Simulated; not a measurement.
# Equation of state of rubidium, simple cubic

All numbers below come from DFT, RPBE, plane waves (420 eV) with PAW, scalar-relativistic. (PAW data from PBE, frozen cores regenerated.)

The cell is scaled uniformly from the relaxed one, with fractional coordinates and shape fixed. Energies are extrapolated to zero smearing, pressures are those at the given smearing. Magnetic state: spin not included.

```json
{"V (Å³/atom)": "96.147", "E − E₀ (meV/atom)": "10.4", "P (GPa)": "0.30"}
{"V (Å³/atom)": "100.518", "E − E₀ (meV/atom)": "4.2", "P (GPa)": "0.18"}
{"V (Å³/atom)": "104.888", "E − E₀ (meV/atom)": "0.9", "P (GPa)": "0.08"}
{"V (Å³/atom)": "109.258", "E − E₀ (meV/atom)": "0.0", "P (GPa)": "0.00"}
{"V (Å³/atom)": "113.629", "E − E₀ (meV/atom)": "1.1", "P (GPa)": "-0.06"}
{"V (Å³/atom)": "117.999", "E − E₀ (meV/atom)": "3.8", "P (GPa)": "-0.11"}
{"V (Å³/atom)": "122.369", "E − E₀ (meV/atom)": "7.8", "P (GPa)": "-0.16"}
```

Question: Fit a third-order Birch-Murnaghan equation.

Answer: V₀ = 108.91 Å³/atom, B₀ = 1.8 GPa, B₀′ = 3.8.

Run times: 7 timed runs behind this (RPBE equation of state) needed 0.96 to 1.9 s of wall time each (median 1.2 s), on 2 threads (processor not recorded). The program was a development build.
